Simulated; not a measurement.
RaB₂ (AlB2-type structure)

The computed numbers are results of PBE with spin–orbit coupling (two-component spinors) in a plane-wave PAW code at 600 eV, 12×12×8 k-mesh, Gaussian smearing of 0.05 eV; PAW files: the program's generated set soft_2.

```yaml
crystal:
  lattice:
    - [3.39412, 0.00000, 0.00000]
    - [-1.69706, 2.93939, 0.00000]
    - [0.00000, 0.00000, 4.99607]
  atoms:
    - { symbol: Ra, position: [0.00000, 0.00000, 0.00000] }
    - { symbol: B, position: [0.33333, 0.66667, 0.50000] }
    - { symbol: B, position: [0.66667, 0.33333, 0.50000] }
```

This is a trial structure made by placing the elements on a prototype's sites, so it needn't be the stable form.

The cell has space group P6/mmm (read at 0.01 Å). In it the stress is 0.04, 0.04, 0.08, 0.00, 0.00, 0.00 GPa and the largest force component 0.000 eV/Å. Each change below starts from this cell, without further relaxation. Stress is in GPa, positive in compression, in the order xx, yy, zz, yz, xz, xy; energies are counted from the cell above and are free energies with the smearing's entropy, which match forces and stress in a metal.

Q: What happens when atom 3 (B) is moved by 0.20 Å along x?

A: The energy changes by -2.4 meV per cell, and the force on it along the shift is -0.356 eV/Å (−F/u = 1.78 eV/Å²). Stress: 2.15, -0.18, 1.37, 0.00, 0.00, -3.27.
| atom | Fx (eV/Å) | Fy | Fz |
| --- | --- | --- | --- |
| Ra1 | 0.216 | -0.024 | 0.000 |
| B2 | 0.140 | 0.374 | 0.000 |
| B3 | -0.356 | -0.349 | 0.000 |
In a harmonic crystal the energy would rise by −½F·u = ½ × 1.78 × 0.20² eV = 35.6 meV, so the response isn't harmonic at this size, the electronic state shifts or, in a metal, the mesh is too coarse for so small an energy.

Q: What stress follows from an engineering strain of 3 % in xx, atoms carried along?

A: -4.09, -1.14, -1.59, 0.00, 0.00, 0.00 GPa; the energy changes by 19.2 meV per cell.
```
atom  Fx (eV/Å)      Fy     Fz
 Ra1      0.000   0.000  0.000
  B2      0.000   0.151  0.000
  B3      0.000  -0.151  0.000
```
The change of the stress over the strain gives a clamped-atom stiffness of about 138 GPa for this component, a secant value that lies under the elastic constant in tension and over it in compression, by several per cent for each per cent of strain.
In a harmonic crystal the energy would rise by V(½Cε² − σ₀ε), with σ₀ the stress of the unstrained cell, = 18.9 meV, which matches.

A displaced or strained copy of the relaxed cell lay 1.0 meV/atom lower, so the structure isn't a true minimum at this level, unless the mesh, which matters in a metal, makes it so.

Run times: 3 timed runs behind this (inputs of 3 atoms) took 36 s to 1.9 min of wall time each, on 4 threads of Arm Neoverse V1. Launch command: `dft run input.yaml --threads 4 --pin off --max-ram 6144MiB --backend cpu --events-out ev --progress --plain --runs-dir out`. The hosts were shared with other jobs. The program was a development build.
